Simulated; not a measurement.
A free-standing 2H monolayer of PbS₂, relaxed with r2SCAN. The sheet's in-plane cell has a = 3.726 Å, b = 3.726 Å (γ = 120.0°), and its outermost atoms lie 3.33 Å apart along the normal. Pb is surrounded by 6 S at 2.72 Å; S is surrounded by 3 Pb at 2.72 Å.

```
CELL_PARAMETERS angstrom
3.72648 0.00000 0.00000
-1.86324 3.22723 0.00000
0.00000 0.00000 30.40083
ATOMIC_POSITIONS crystal
Pb 0.33333 0.66667 0.29604
S 0.66667 0.33333 0.35083
S 0.66667 0.33333 0.24126
```
Two periodic directions, a and b.

3 runs of the program on this cell differ in the functional (and in the settings that go with it). Levels are in eV from each run's valence top; v1 is the last filled band, c1 the first empty one.

Run A, mean stress -1.7 N/m (compression positive):
```
point     v4     v3     v2     v1    c1    c2
    Γ  -0.59  -0.59   0.00   0.00  0.30  4.20
    M  -3.40  -1.97  -0.42  -0.18  0.07  3.08
    K  -3.16  -2.81  -1.72  -0.07  0.81  3.00
```

Run B, mean stress -0.8 N/m (compression positive):
```
point     v4     v3     v2     v1    c1    c2
    Γ  -0.64  -0.64   0.00   0.00  0.96  5.31
    M  -3.69  -2.12  -0.46  -0.30  0.73  4.00
    K  -3.38  -3.11  -1.84  -0.18  1.56  3.94
```

Run C, mean stress 0.0 N/m (compression positive):
```
point     v4     v3     v2     v1    c1    c2
    Γ  -0.61  -0.61   0.00   0.00  0.60  5.04
    M  -3.39  -2.00  -0.43  -0.19  0.32  3.61
    K  -3.17  -2.83  -1.71  -0.08  1.07  3.48
```

Q: Match the runs to LDA, r2SCAN, HSE06.

A: A is LDA, B is HSE06, C is r2SCAN. In order of the gap: LDA 0.07, r2SCAN 0.32, HSE06 0.73 eV. The stress vanishes for r2SCAN, which relaxed the cell.

Values at 0 K without nuclear motion; spin polarisation is off, and the phase may be a hypothetical one.

Spin-orbit coupling is left out; in compounds of Pb, Bi, Tl or Hg it can lower a gap by up to about 1 eV, split its edges or invert the bands.

The program warns that its thresholds are loose for a hybrid's stress.

Gaps or overlaps of about a tenth of an eV are at the limit of these meshes: between the points read a gap can be smaller or closed.

The meshes of the hybrids are coarse, so their gaps aren't converged to the digits shown.

Run times: 6 timed runs behind this (inputs of 3 atoms) needed 5.3 to 39 s of wall time each (median 21 s), on 2 threads of AMD EPYC 7R13 (Zen 3), plus one NVIDIA H100 GPU for 3 of the runs. For example: LDA single point, 5.3 s on 2 threads; r2SCAN single point, 17 s on 2 threads; r2SCAN relaxation, 25 s on one NVIDIA H100 GPU, with 2 threads; HSE06 single point, 39 s on one NVIDIA H100 GPU, with 2 threads. This isn't a like-for-like benchmark. The hosts were shared with other jobs. The program was a development build.
